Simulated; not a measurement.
input.yaml

```yaml
crystal:
  lattice:
    - [-2.3871224688, 2.0481281964, 1.2670274933]
    - [2.0481281964, -2.3871224688, 1.2670274933]
    - [2.7542415567, 2.7542415567, -1.887896124]
  atoms:
    - { symbol: Ir, position: [0.9775171046, 0.0224828954, 0.0] }
    - { symbol: Ir, position: [0.7724828954, 0.2275171046, 0.5] }
hamiltonian:
  xc: pbesol
  pseudopotentials:
    kind: paw
    paw:
      Ir: "pseudopotentials/Ir.paw"
basis:
  ecutwfc: 420
  fft_grid_basis: typed
kpoints:
  mp_grid: { grid: [17, 17, 10], shift: [0, 0, 0] }
magnetization:
  spin_polarized: false
scf:
  occupations: { method: fermi_dirac, width: 0.1 }
  lower_state_search: "off"
output:
  stress: true
```

Terminal output

```
Warning: 4 symmetry operations that the atoms keep within the bar at which the run's group was sought (crystal.symmetry.tolerance 1.0e-5, or twice it) were not taken beside the 4 unitary ones that the detection took (of a slab, those that keep its plane). If the more symmetric cell is meant, write the vectors of crystal.lattice to more decimals, or, with the positions in fractional coordinates, give it by lengths and angles (which lays the cell in the standard orientation, to which the deck's other Cartesian keys then refer), with the lengths that are meant to be equal typed equal, the angles likewise, and each angle that the symmetry fixes typed at its exact value (of a frozen-density pass: in the run whose state it reads). The detection then takes those 4 too, where the atoms keep them as a group. The lattice (crystal.lattice as typed, or as saved on a frozen-density pass laid at its state's geometry) misses each of them by more than the tolerance, the farthest off changing a squared length by the fraction 2.4e-5. The run does not impose them: its cell is that one, or, where this deck is also told that its lattice was moved onto its group, that cell laid onto the operations that were taken. If the cell is strained on purpose, what lies past the tolerance is rightly left out.
Warning: the record states the generating functional pbe (its physics header spells it `PBE`), which answers neither for hamiltonian.xc's functional nor for the pbesol family's — results may be inconsistent (PPs are generated against a specific XC)
Engine: dft, aarch64-unknown-linux-gnu
Pseudopotentials: kind: paw
Pseudopotential: Ir, paw, valence charge 17, recommended cutoff 420 eV (normal) 
Functional definition: PBEsol
  exchange = pbesol_x
  correlation = pbesol_c
Crystal: 2 atoms, lattice volume = 28.117 Å³
Basis set: ecut = 420 eV, 549 PW (Γ)
Bands: 21, of which v1, the nominal top of the filled ones, is band 17 counted from 1 (16 counted from 0)
Symmetry: 4 space group operations
Space group: C2/c (ITA 15), of the structure as read, at distance tolerance 3.0e-5 Å
k-points: 774 of 2890
Non-local potential: Ir, projectors of the file, l = 0: 3, l = 1: 2, l = 2: 2, l = 3: 1
PAW form: soft (Blöchl's): semilocal exchange-correlation on the pseudo side does not see the compensation charge
PAW frozen core: Ir, regenerated for the run's functional, and the local potential with it (the file was generated under x = pbe(κ = 0.804, μ = 0.2195149727645171), c = pbe(β = 0.06672455060314922))
PAW one-centre angular grid: Ir, 590 points (default); XC on 64 Gauss nodes
Initial density: superposition of atomic densities (neutral atoms: chi_scale 0, normalization atom), corrected by the library's trained network
Initial wavefunctions: pseudopotential atomic-orbital guess
Functional: x = pbesol(κ = 0.804, μ = 0.12345679012345678), c = pbesol(β = 0.046)
SCF iter   1: F=—  HF=-23596.887364 eV  |F-HF|=—  |Δ(HF+E_count)|=         —  Δρ=1.39e-2  dr2=1.90e-2  ethr=1.77e-3  ⟨swp⟩=4.8  Hψ=63912  notcnv=0
SCF iter   2: F=—  HF=-23596.885199 eV  |F-HF|=—  |Δ(HF+E_count)|=   2.17e-3  Δρ=7.61e-3  dr2=5.39e-3  ethr=5.58e-5  ⟨swp⟩=1.7  Hψ=26156  notcnv=0
SCF iter   3: F=—  HF=-23596.884493 eV  |F-HF|=—  |Δ(HF+E_count)|=   7.05e-4  Δρ=6.92e-4  dr2=5.62e-5  ethr=1.58e-5  ⟨swp⟩=2.4  Hψ=24143  notcnv=0
SCF iter   4: F=—  HF=-23596.884494 eV  |F-HF|=—  |Δ(HF+E_count)|=   9.45e-7  Δρ=8.89e-5  dr2=1.37e-6  ethr=1.65e-7  ⟨swp⟩=2.4  Hψ=25835  notcnv=0
iter 5 did not close the SCF: its close was put off for the readings that it lacked (scf_convergence_deferred on its scf_iter line)
SCF iter   5: F=-23596.884494 eV  HF=-23596.884494 eV  |F-HF|=2.31e-8  |Δ(HF+E_count)|=   2.72e-8  Δρ=1.77e-5  dr2=6.61e-8  ethr=4.03e-9  ⟨swp⟩=2.5  Hψ=23715  notcnv=0
SCF iter   6: F=-23596.884494 eV  HF=-23596.884494 eV  |F-HF|=1.80e-9  |Δ(HF+E_count)|=   1.08e-8  Δρ=4.26e-6  dr2=4.58e-9  ethr=1.94e-10  ⟨swp⟩=2.1  Hψ=56462  notcnv=0
SCF 1 converged in 6 iterations: F = -23596.884494 eV  dr2 = 4.58e-9
SCF converged after 6 iterations
Free energy (F): -23596.884494 eV
Harris-Foulkes:  -23596.884494 eV  (|F-HF|=1.80e-9)
Internal energy: -23596.828094 eV  (E = F + TS)
E sigma→0 (E₀):  -23596.856294 eV
Entropy (-TS):   -0.056400 eV (-28.200 meV/atom)
Fermi energy:    25.510912 eV
--- Per-component energies (eV) ---
  E_band       = -167.326265
  E_kinetic    = 1253.897447
  E_local      = -2237.196248  (includes V_loc(G=0)·N_el)
  E_nonlocal   = 154.331239
  E_hartree    = 867.344378
  E_xc         = -535.009318
  E_vxc        = -602.062562  (∫ρ·V_xc dr)
  E_paw        = -18178.885494  (= ΣΔE_a)
  E_vpaw       = -470.986050  (= ΣTr[D̂ρ^β])
  E_aug_tail   = 0.000134  (compensation charges beyond the density's cutoff)
  E_ewald      = -4921.840800
  E_core_change = 0.530570  (= ΣΔE_core)
  E_smearing   = -0.056400  (= −TS)
  E_closure    = 0.000000  (closes the sum)
  Σ components = -23596.884494   (vs F -23596.884494, Δ=0.00e0)
--- Stress (GPa, compression-positive) ---
       33.020226       3.179994       0.205375
        3.179994      33.020226       0.205375
        0.205375       0.205375      34.528578
  P = ⅓ Tr σ = 33.5230 GPa (335.230 kbar)
```

Run time: the PBEsol equation of state behind this (2 atoms in its input) took 9.3 s (wall time) on 2 threads (processor not recorded). The program was a development build.
